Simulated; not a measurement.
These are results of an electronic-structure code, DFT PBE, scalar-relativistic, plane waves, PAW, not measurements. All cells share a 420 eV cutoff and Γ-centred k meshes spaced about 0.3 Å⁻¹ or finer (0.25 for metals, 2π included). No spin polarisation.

This relaxed Nb₂SiO₃ cell comes from a structure search over trial cells.

Space group Pc (No. 7). a = 5.358 Å, b = 5.335 Å, c = 5.314 Å, α = 90.00°, β = 97.12°, γ = 90.00°
| atom | site | symmetry | x | y | z |
| --- | --- | --- | --- | --- | --- |
| Nb | 2a | 1 | 0.3349 | 0.0801 | 0.7116 |
| Nb | 2a | 1 | 0.7382 | 0.7101 | 0.8066 |
| Si | 2a | 1 | 0.2814 | 0.5487 | 0.5484 |
| O | 2a | 1 | 0.0640 | 0.9030 | 0.8732 |
| O | 2a | 1 | 0.9405 | 0.5420 | 0.5357 |
| O | 2a | 1 | 0.6409 | 0.9925 | 0.5246 |

Problem. Does it survive phonon and random-displacement tests?

Solution. As far as tested, yes. The phonons at Γ show no imaginary mode. (Phonon run: 6×6×6 k mesh, Gaussian smearing of 0.10 eV.) After random moves of the atoms it relaxes back. Other q points weren't tested. The optical modes at Γ run from 91 to 641 cm⁻¹. Around Nb on its first site lie 4 O at 2.01–2.22 Å, 2 Si at 2.65–2.71 Å, 3 Nb at 2.79–2.92 Å and 1 Si at 2.97 Å; Nb on its second site has 5 O at 2.02–2.14 Å, 1 Si at 2.79 Å and 1 Nb at 2.92 Å; around Si lie 1 O at 1.82 Å, 3 Nb at 2.65–2.79 Å, 2 Si at 2.71 Å, 1 O at 2.79 Å, 1 O at 2.90 Å, 1 Nb at 2.97 Å and 1 O at 3.07 Å; around O on its first site lie 2 Nb at 2.01–2.02 Å and 1 Nb at 2.17 Å; 2 more sites not described.

Phonons of metals hang on the k mesh and the smearing.

Wall times, where recorded: PBE cell relaxation (12 atoms), 2.6 min on one thread; PBE phonon run, 5.8 min on 3 threads. They ran on AMD EPYC 9R45 (Zen 5). Launch command of the longer: `dft run input.yaml --threads 3 --pin off --max-ram 7680MiB --backend cpu --events-out ev --progress --plain --runs-dir out`. The times give a sense of scale, and aren't a controlled comparison. The hosts were shared, and the program was a development build.
